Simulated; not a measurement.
**Two runs on MgBr2**

The cell is built from the CdI2 type as a first guess.

First run: DFT, PBE, PAW with the program's default frozen-core files, scalar-relativistic.

Command: `dft run input.yaml --threads 1 --pin off --max-ram 3072MiB --backend cpu --events-out ev --progress --plain --runs-dir out` The run took 33 s on 1 thread of Intel(R) Xeon(R) 6975P-C (Granite Rapids), with other jobs on the host, peak memory 0.47 GiB.

```yaml
crystal:
  lattice:
    - [3.7778140743, 0.0, 0.0]
    - [-1.8889070371, 3.2716829591, 0.0]
    - [0.0, 0.0, 6.0445025188]
  atoms:
    - { symbol: Mg, position: [0.0, 0.0, 0.0] }
    - { symbol: Br, position: [0.3333333333, 0.6666666667, 0.25] }
    - { symbol: Br, position: [0.6666666667, 0.3333333333, 0.75] }
kpoints:
  mp_grid: { grid: [11, 11, 6] }
scf:
  occupations: { method: fermi_dirac, width: 0.05 }
hamiltonian:
  xc: pbe
  pseudopotentials: { kind: paw }
output:
  forces: true
  stress: true
relax:
  f_tol: 0.005
  max_steps: 80
  cell: {}
```

Result: converged; relaxed volume 31.662 Å³/atom; 77 SCF iterations in all.

The input is then changed:

```diff
@@ -9,5 +9,5 @@
     - { symbol: Br, position: [0.6666666667, 0.3333333333, 0.75] }
 kpoints:
-  mp_grid: { grid: [11, 11, 6] }
+  mp_grid: { grid: [11, 11, 6], shift: [0.5, 0.5, 0.5] }
 scf:
   occupations: { method: fermi_dirac, width: 0.05 }
@@ -18,7 +18,13 @@
   forces: true
   stress: true
+  write_density: true
+  write_potential: true
+  elf: true
+  volumetric_format: npy
 relax:
   f_tol: 0.005
   max_steps: 80
   cell: {}
+basis:
+  ecutwfc: "400 eV"
```

(1) Predict the outcome of the changed run.

Answers

(1) It converged; energy at zero smearing +0.1 meV/atom from the first run; relaxed volume 31.456 Å³/atom; 74 SCF iterations in all.
